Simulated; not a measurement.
Method: DFT PBE, scalar-relativistic, plane waves, PAW. All cells share a 420 eV cutoff and Γ-centred k meshes spaced at most about 0.3 Å⁻¹ (2π included). No spin polarisation in the final relaxations.

Energies over the elements count from the elements' standard structures at the same level, with no fitted energy shifts.

A relaxed structure of Al3InSb4 has 31.61 Å³/atom, −0.150 eV/atom against the elements, a gap of 0.72 eV on its mesh:

```cif
data_structure
_symmetry_space_group_name_H-M 'P 1'
_symmetry_Int_Tables_number 1
_cell_length_a 4.4725
_cell_length_b 4.4725
_cell_length_c 12.6406
_cell_angle_alpha 90.000
_cell_angle_beta 90.000
_cell_angle_gamma 90.000
_cell_volume 252.85
loop_
_atom_site_label
_atom_site_type_symbol
_atom_site_fract_x
_atom_site_fract_y
_atom_site_fract_z
_atom_site_occupancy
Al1 Al 0.00000 0.00000 0.25753 1
Al2 Al 0.50000 0.50000 0.50000 1
Al3 Al 0.00000 0.00000 0.74247 1
In1 In 0.50000 0.50000 0.00000 1
Sb1 Sb 0.50000 0.00000 0.86220 1
Sb2 Sb 0.00000 0.50000 0.13780 1
Sb3 Sb 0.50000 0.00000 0.37882 1
Sb4 Sb 0.00000 0.50000 0.62118 1
```

Task: Ga takes the place of In on the same sites, and the cell is relaxed. What changes?

Result: Al3GaSb4 has a = 4.405 Å, c = 12.413 Å: 30.11 Å³/atom, −0.167 eV/atom against the elements, a gap of 0.74 eV on its mesh. The volume per atom changes by -4.7 % and the formation energy by -0.016 eV/atom (from unrounded values). The gap widens by 0.02 eV. Covalent radii: In 1.42 Å, Ga 1.22 Å; electronegativities 1.78 and 1.81. The cell follows the size of the atom. Al on a site of symmetry 2mm has 4 Sb at 2.69–2.70 Å; around Al on a site of symmetry -4m2 lie 4 Sb at 2.70 Å; around Ga lie 4 Sb at 2.69 Å; around Sb on its first site lie 4 Al at 2.70 Å; 1 more site not described.

```
CELL_PARAMETERS angstrom
4.40539 0.00000 0.00000
0.00000 4.40539 0.00000
0.00000 0.00000 12.41305
ATOMIC_POSITIONS crystal
Al 0.50000 0.50000 0.24949
Al 0.00000 0.00000 0.50000
Al 0.50000 0.50000 0.75051
Ga 0.00000 0.00000 0.00000
Sb 0.50000 0.00000 0.37474
Sb 0.00000 0.50000 0.62526
Sb 0.50000 0.00000 0.87528
Sb 0.00000 0.50000 0.12472
```

The two cells were relaxed from separate starts that ended on the same group and sites; neither need be the stable form of its compound. These runs have no spin–orbit coupling, which can matter for Sb. Kohn–Sham gaps at this level usually fall short of measured ones. The missing spin–orbit coupling can work the other way here. Cells relaxed within their symmetry can be saddle points.

Time and hardware: of two of the runs behind this (PBE cell relaxation; inputs of 8 atoms), the shorter needed 62 s of wall time and the longer 2.3 min, on one thread of AMD EPYC 9R45 (Zen 5) or Intel Xeon Platinum 8259CL (Skylake/Cascade Lake). Launch command: `dft run input.yaml --threads 1 --pin off --max-ram 2560MiB --backend cpu --events-out ev --progress --plain --runs-dir out`. The hosts were shared with other jobs. The program was a development build.
